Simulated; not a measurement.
Here is an unrelaxed guess for Si5N.

```cif
data_structure
_symmetry_space_group_name_H-M 'P 1'
_symmetry_Int_Tables_number 1
_cell_length_a 5.0929
_cell_length_b 5.0929
_cell_length_c 4.7091
_cell_angle_alpha 90.000
_cell_angle_beta 90.000
_cell_angle_gamma 120.000
_cell_volume 105.78
loop_
_atom_site_label
_atom_site_type_symbol
_atom_site_fract_x
_atom_site_fract_y
_atom_site_fract_z
_atom_site_occupancy
Si1 Si 0.66667 0.33333 0.00000 1
Si2 Si 0.33333 0.66667 0.00000 1
Si3 Si 0.00000 0.32306 0.50000 1
Si4 Si 0.67694 0.67694 0.50000 1
Si5 Si 0.32306 0.00000 0.50000 1
N1 N 0.00000 0.00000 0.00000 1
```

These are results of DFT PBE, scalar-relativistic, plane waves, PAW, not measurements. Settings: cutoff 420 eV, Γ-centred mesh 6×6×4 on the computed 6-atom cell, Gaussian smearing of 0.10 eV; no spin polarisation.

Energies over the elements count from the elements' standard structures at the same level (N₂ as a molecule), with no fitted energy shifts.

Question: What does a single point on this coarse mesh give?

Answer: The pressure is -16.8 GPa (the mean over three directions, positive in compression), the largest force is 0.21 eV/Å, and the energy is +1.24 eV/atom against the elements. The shortest distance is 2.85 Å.

Question: Is it a good guess?

Answer: A rough one: relaxing gains about 0.73 eV/atom (the start's value is from the coarse mesh, so the gain is rough) in 29 ionic steps and ends at +0.51 eV/atom on the finer mesh. The symmetry stays P-62m (No. 189). The volume per atom shrinks by 23.0 %, from 17.6 to 13.6 Å³. The shortest distance goes from 2.85 Å (Si–Si) to 2.15 Å (Si–N). The ratio c/a of the conventional cell changes by a factor of 0.54. Conventional cell: a = 5.750 Å, c = 2.845 Å. Around Si on a site of symmetry -6 lie 6 Si at 2.52 Å, 2 Si at 2.85 Å, 3 N at 3.32 Å and 3 Si at 3.32 Å; around Si on a site of symmetry m2m lie 2 N at 2.15 Å and 4 Si at 2.52 Å; N has 6 Si at 2.15 Å, 2 N at 2.85 Å and 6 Si at 3.32 Å.

The last run used a 12×12×14 mesh (in the run's order of axes) for its 6-atom cell and Gaussian smearing of 0.10 eV. The relaxation can't lower the symmetry of the start, and the grade says only how near the guess is to its own end. Symmetry constrained the relaxation, so the result can be a saddle point. Another cell of Si5N relaxed alike, in P-6m2, lies 30 meV/atom lower, so this cell isn't the stable form at this level.

Wall-clock times with 6 atoms in the input, where recorded: PBE single point (3 runs), 3.8 to 39 s each; PBE cell relaxation (4 runs), 23 s to 2.8 min each. They ran on one thread of Intel Xeon at 2.7 GHz. Launch command: `dft run input.yaml --threads 1 --pin off --max-ram 2560MiB --backend cpu --events-out ev --progress --plain --runs-dir out`. Each time covers all that its run computed. The hosts were shared with other jobs. The program was a development build.
